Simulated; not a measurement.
Method: DFT PBE, scalar-relativistic, plane waves, PAW. Settings: cutoff 420 eV, Γ-centred meshes spaced at most about 0.3 Å⁻¹, and about 0.25 Å⁻¹ or finer for metals (2π included), Gaussian smearing. No spin polarisation.

The zero of energy is the elements' standard structures at the same level (F₂ as a molecule); no fitted shifts are applied.

These are static total energies at zero pressure. The comparison covers the computed candidates alone.

A search for Cd3F gave 5 distinct relaxed structures. Coordination counts Cd atoms around F (those within 1.25 times the shortest such distance or 1.15 times the sum of covalent radii, 1.27 where that leaves under three; the shortest distance is added where it exceeds 1.18 times the sum of covalent radii). Cells relaxed within their symmetry can be saddle points.

Q: What is the best candidate for Cd3F?

A: The one with space group R-3c (No. 167), reached from: anti-AlF3 type (R-3c). It has a = 6.452 Å, c = 13.903 Å, 20.9 Å³/atom, no gap on the mesh. Around Cd lie 2 F at 2.62 Å, 4 Cd at 2.99–3.10 Å and 4 Cd at 3.30 Å; around F lie 6 Cd at 2.62 Å. Its energy over the elements is −0.63 eV/atom. Whether it is stable depends on the other phases of the system, which aren't compared here. An observed structure of this formula, if there is one, may be missing.

```
CELL_PARAMETERS angstrom
3.22606 1.86257 4.63442
-3.22606 1.86257 4.63442
0.00000 -3.72514 4.63442
ATOMIC_POSITIONS crystal
Cd 0.02717 0.47283 0.75000
Cd 0.75000 0.02717 0.47283
Cd 0.47283 0.75000 0.02717
Cd 0.97283 0.52717 0.25000
Cd 0.25000 0.97283 0.52717
Cd 0.52717 0.25000 0.97283
F 0.50000 0.50000 0.50000
F 0.00000 0.00000 0.00000
```

Q: How much higher is the P4/mmm structure with 19.5 Å³/atom and coordination F 8 from 2.8 Å (reached from: Er3Mg type (P4/mmm))?

A: 26 meV/atom. It has no gap on its mesh.

Q: How much higher is the Pm-3n structure with 20.7 Å³/atom and coordination F 12 from 3.1 Å (reached from: Mo3Os type (Pm-3n))?

A: 105 meV/atom. It has no gap on its mesh.
